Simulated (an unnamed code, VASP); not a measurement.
# Cr: VASP beside the unnamed code

The input INCAR:

```
SYSTEM = Cr
PREC = Accurate
ENCUT = 520
EDIFF = 1E-6
ISMEAR = -1
SIGMA = 0.1
LREAL = .FALSE.
LASPH = .TRUE.
NELM = 60
ALGO = Normal
ISIF = 2
LWAVE = .FALSE.
LCHARG = .FALSE.
GGA = RP
NBANDS = 19
```

The input KPOINTS:

```
regular mesh
0
G
  16 16 8
  0 0 0
```

POSCAR

```
Cr
1.0
    2.4381863265      0.0000000000      0.0000000000
   -1.2190931632      2.1115312979      0.0000000000
    0.0000000000      0.0000000000      4.3554686103
Cr
2
Direct
    0.3333333333      0.6666666667      0.2500000000
    0.6666666667      0.3333333333      0.7500000000
```

Input for the unnamed code:

```yaml
crystal:
  lattice:
    - [2.4381863265, 0.0, 0.0]
    - [-1.2190931632, 2.1115312979, 0.0]
    - [0.0, 0.0, 4.3554686103]
  atoms:
    - { symbol: Cr, position: [0.3333333333, 0.6666666667, 0.25] }
    - { symbol: Cr, position: [0.6666666667, 0.3333333333, 0.75] }
hamiltonian:
  xc: rpbe
  pseudopotentials:
    kind: paw
    paw:
      Cr: "pseudopotentials/Cr.paw"
basis:
  ecutwfc: 420
  fft_grid_basis: typed
kpoints:
  mp_grid: { grid: [16, 16, 8], shift: [0, 0, 0] }
magnetization:
  spin_polarized: false
scf:
  occupations: { method: fermi_dirac, width: 0.1 }
  lower_state_search: "off"
output:
  stress: true
  write_density: true
  write_potential: true
  elf: true
  volumetric_format: npy
```

Alike in both runs: task single point; functional RPBE; k mesh 16 × 16 × 8; occupations fermi-dirac, width 0.1 eV; no spin polarisation.

```csv
,VASP,unnamed code
version,VASP 6.6.1,unnamed code
potentials or method,"VASP PAW PBE potentials, release 64 (Cr_pv)","plane waves (420 eV) with PAW, scalar-relativistic"
plane-wave cutoff (eV),520,420
valence electrons in the cell,24,28
```

```tsv
	VASP	unnamed code	unnamed code less VASP
pressure (GPa)	21.6	22.0	+0.44
largest component of the traceless stress (GPa)	1.43	1.52	+0.095
```

With one functional, cell and mesh, what is left measures potentials, basis and numerics. The two sets of potentials don't hold the same shells in valence.

Caveats: so large a pressure means that the cell lies far from this level's equilibrium, or that cutoff or potentials fall short (VASP); the potentials were made for another functional, which shifts forces and pressure (VASP); the run has no spin polarisation. Spin polarisation is off, so any magnetic state and its effect on volume and gap are missing.

Run times:

|  | VASP | unnamed code |
| --- | --- | --- |
| wall time | not given | 1.9 s |
| run on | 1 core | 2 threads |
| processor | Intel Xeon Platinum 8375C (Ice Lake) | Arm Neoverse V2 |
| launch command | `mpirun -np 1 vasp_std > vasp.out` | not recorded |

Each time is that of a single run on a host shared with other jobs, which can slow it. A run may also have computed things that aren't shown. The unnamed code was a development build.
